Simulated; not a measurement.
Zincblende AlAs, relaxed with r2SCAN in a PAW code. Space group F-43m (No. 216), cubic; a = 5.678 Å in the conventional setting, 22.88 Å³ an atom. Al is surrounded by 4 As at 2.46 Å; As is surrounded by 4 Al at 2.46 Å.

The axes x, y and z are those of this cell:
```xyz
2
Lattice="0.0000 2.8389 2.8389 2.8389 0.0000 2.8389 2.8389 2.8389 0.0000" Properties=species:S:1:pos:R:3 pbc="T T T"
Al    0.0000    0.0000    0.0000
As    1.4195    1.4195    1.4195
```

Unstrained: With PBE the valence top lies at Γ and the conduction bottom at X, 1.460 eV higher; the smallest vertical gap, at Γ, is 1.983 eV. The r2SCAN gap is indirect, 1.815 eV (Γ to X), below the direct gap of 2.631 eV at Γ. HSE06 gives an indirect gap of 2.093 eV, from Γ to X; the least direct gap is 2.875 eV at Γ. Meshes: PBE 8×8×8, r2SCAN 8×8×8, HSE06 6×6×6. Strains are changes of length per length, and xy shears are angles. After each strain the atoms were relaxed again with r2SCAN within the symmetry that the strain leaves, so tilts or polar shifts that break it weren't tested; points keep the names that they have in the unstrained zone. The values are computed, spin-unpolarised, and not measurements.

(1) Estimate what epitaxial +2.0 % in the xy plane, free normal strain -1.94 % does to the gap.

(2) Apply epitaxial +5.0 % in the plane normal to [111], free normal strain -2.17 %. How far does the gap move, against the unstrained cell?

(3) One strain changed the r2SCAN stress by xx -8.11, yy -8.11, zz -8.11 GPa (compression positive) and the gap by -0.572 eV (PBE), -0.380 eV (r2SCAN), -0.440 eV (HSE06). Which kind of strain was it, and roughly how large?

(4) Apply epitaxial +1.0 % in the xy plane, free normal strain -0.96 %. How far does the gap move, against the unstrained cell?

(5) Apply xy shear, engineering strain (angle) -1.0 %. How far does the gap move, against the unstrained cell?

## Answers

(1) PBE: the gap goes from 1.460 to 1.256 eV (-0.204 eV); with r2SCAN the top three valence levels at Γ, degenerate before, become 1+2 from the top over 187 meV. r2SCAN: the gap goes from 1.815 to 1.592 eV (-0.223 eV). HSE06: the gap goes from 2.093 to 1.875 eV (-0.218 eV). The r2SCAN energy rises by 6.5 meV an atom.

(2) PBE: the gap goes from 1.460 to 1.020 eV (-0.440 eV); it turns from indirect (Γ → X) to direct (Γ); with r2SCAN the top three valence levels at Γ, degenerate before, become 1+2 from the top over 413 meV. r2SCAN: the gap goes from 1.815 to 1.450 eV (-0.365 eV); the edges move from Γ → X to Γ → L [(-1/2, -1/2, -1/2)]. HSE06: the gap goes from 2.093 to 1.728 eV (-0.365 eV); the edges move from Γ → X to Γ → L [(-1/2, -1/2, -1/2)]. The r2SCAN energy rises by 55.7 meV an atom.

(3) Isotropic +5.0 % on every length. The pattern of the stress gives the kind; the size needs the stiffness, so it is an estimate.

(4) PBE: the gap goes from 1.460 to 1.355 eV (-0.105 eV); with r2SCAN the top three valence levels at Γ, degenerate before, become 1+2 from the top over 96 meV. r2SCAN: the gap goes from 1.815 to 1.700 eV (-0.115 eV). HSE06: the gap goes from 2.093 to 1.981 eV (-0.112 eV). The r2SCAN energy rises by 1.7 meV an atom.

(5) PBE: the gap goes from 1.460 to 1.413 eV (-0.047 eV); with r2SCAN the top three valence levels at Γ, degenerate before, become 1+1+1 from the top over 84 meV. r2SCAN: the gap goes from 1.815 to 1.765 eV (-0.050 eV). HSE06: the gap goes from 2.093 to 2.044 eV (-0.049 eV). The r2SCAN energy rises by 0.4 meV an atom.

The runs are scalar-relativistic, without spin-orbit coupling.

The meshes of the hybrids are coarse, so their gaps aren't converged to the digits shown.

The splittings at Γ are without spin-orbit coupling, which regroups them where it is of like size or larger.

Wall times with 2 atoms in the input: PBE single point (6 runs), 0.83 to 2 s each; r2SCAN single point (6 runs), 1.8 to 3.9 s each; HSE06 single point (6 runs), 28 to 39 s each. They ran on 4 threads of Arm Neoverse V1. Launch command: `dft run input.yaml --threads 4 --pin off --max-ram 4608MiB --backend cpu --events-out ev --progress --plain --runs-dir out`. Each time covers all that its run computed. The hosts were shared, and the program was a development build.
